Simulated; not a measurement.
# Two states of MgFeSF₅

```
CELL_PARAMETERS angstrom
5.19431 0.07236 -0.03265
-2.53449 4.50530 -0.13215
-2.60531 1.32515 4.64016
ATOMIC_POSITIONS crystal
F 0.42083 0.99136 0.25494
F 0.00957 0.18759 0.23633
F 0.80831 0.58356 0.24032
F 0.59065 0.02829 0.75182
S 0.98577 0.80768 0.75702
F 0.18462 0.42132 0.74479
Fe 0.50008 0.49443 0.50039
Mg 0.00117 0.98822 0.99861
```

Level: PBE, with U_eff = 3.23 eV on Fe d (all-electron-ortho-atomic projectors); 420 eV; 4×4×4 (shifted by 0, 0, 0.5 steps) mesh; fermi-dirac occupations (width 0.1 eV); the program, fixed geometry.

State A: no moments (no spin polarisation). State B: S5 down, Fe7 up (collinear spin).

**Question.** Compare the two self-consistent states.

**Answer.** State B is lower by 375.9 meV an atom at zero smearing; in free energy at this smearing B lies -366.2 meV an atom from A.

```
state  free energy (meV/atom)  largest moment in a small sphere (μB)  net moment (μB/cell)  gap on mesh (eV)  pressure (GPa)  largest force (eV/Å)
    A                   366.2                                   0.00                  0.00             metal            -1.0                 12.44
    B                     0.0                                   4.02                  3.05              0.32             1.7                 11.66
```

Origin: a cell with a point defect, so it need not be a known compound. Caveats: an odd or shifted mesh can miss the band edges, so this level's true gap may be smaller; atoms or cell far from equilibrium; gaps of Fe, Co and Ni magnets come out low on these datasets; odd electron count without spin polarisation, so a magnetic state may lie lower; the k mesh is coarse if the cell is a metal.

Cost: of two timed runs behind this (inputs of 8 atoms), the shorter took 76 s of wall time and the longer 1.7 min, on one thread (processor not recorded). The program was a development build.
